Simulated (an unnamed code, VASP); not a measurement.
## One calculation of AgBr, two programs

The input POSCAR:

```
AgBr
1.0
    0.0000000000      2.9251319396      2.8927333264
    2.9251319396      0.0000000000      2.8927333264
    2.9251319396      2.9251319396      0.0000000000
Ag Br
1 1
Direct
    0.0000000000      0.0000000000      0.0000000000
    0.5000000000      0.5000000000      0.5000000000
```

File INCAR.step1:

```
  PREC = Accurate
  ENCUT = 520
  ISMEAR = 0
  SIGMA = 0.01
  LREAL = F
  LASPH = T
  NELM = 100
  NBANDS = 16
  GGA = PE
  ALGO = Normal
  EDIFF = 1E-4
  LWAVE = T
  LCHARG = F
```

File INCAR.step2:

```
  PREC = Accurate
  ENCUT = 520
  EDIFF = 1E-6
  ISMEAR = 0
  SIGMA = 0.01
  LREAL = F
  LASPH = T
  NELM = 100
  ALGO = Normal
  ISIF = 2
  LWAVE = F
  LCHARG = F
  METAGGA = R2SCAN
  LMIXTAU = T
  NBANDS = 16
  ISTART = 1
```

Contents of KPOINTS:

```
Automatic mesh
0
Gamma
  8 8 8
```

Input for the unnamed code:

```yaml
crystal:
  lattice:
    - [0.0, 2.9251319396, 2.8927333264]
    - [2.9251319396, 0.0, 2.8927333264]
    - [2.9251319396, 2.9251319396, 0.0]
  atoms:
    - { symbol: Ag, position: [0.0, 0.0, 0.0] }
    - { symbol: Br, position: [0.5, 0.5, 0.5] }
kpoints:
  mp_grid: { grid: [8, 8, 8] }
  band_path:
    path:
      - [0.0, 0.0, 0.0]
      - [0.5, 0.0, 0.5]
      - [0.625, 0.25, 0.625]
      - [0.375, 0.375, 0.75]
      - [0.5, 0.5, 0.5]
      - [0.5, 0.25, 0.75]
      - [0.0, 0.0, 0.5]
    npoints: 1
hamiltonian:
  xc: r2scan
scf:
  occupations: { method: fixed }
  n_extra_bands: 4
output:
  forces: true
  stress: true
  eigenvalues: true
```

Change from the starting cell: biaxial_xy strain +1.1%.

Alike in both runs: task single point; functional r2SCAN; k mesh 8 × 8 × 8; no spin polarisation.

|  | VASP | unnamed code |
| --- | --- | --- |
| version | VASP 6.6.1 | unnamed code |
| potentials or method | VASP PAW PBE potentials, release 64 (Ag, Br) | plane waves, PAW |
| plane-wave cutoff (eV) | 520 | 500 |
| occupations | gaussian, width 0.01 eV | fixed |
| valence electrons in the cell | 18 | 26 |

VASP gave:

```
gap on the k mesh at the Fermi level (eV)       : 1.21
pressure (GPa)                                  : -1.0
largest component of the traceless stress (GPa) : 0.18
```

Problem. Which values does the unnamed code return?

Solution. gap on the k mesh at the Fermi level (eV): 1.26; pressure (GPa): -1.0; largest component of the traceless stress (GPa): 0.18.

The two sets of potentials don't hold the same shells in valence.

Caveats: the PAW data sets were made with another functional, which shifts forces and pressure a little (VASP). A k mesh can miss the band edges.

How long it took:

- unnamed code: 4.2 s of wall time on 4 threads of an Arm Neoverse N1, started by `dft run input.yaml --threads 4 --pin off --max-ram 3686MiB --backend cpu --events-out ev --progress --plain --runs-dir out`.

Each run was timed once on a shared host, so it is rough. A time includes anything else that the run computed. The unnamed code was a development build.
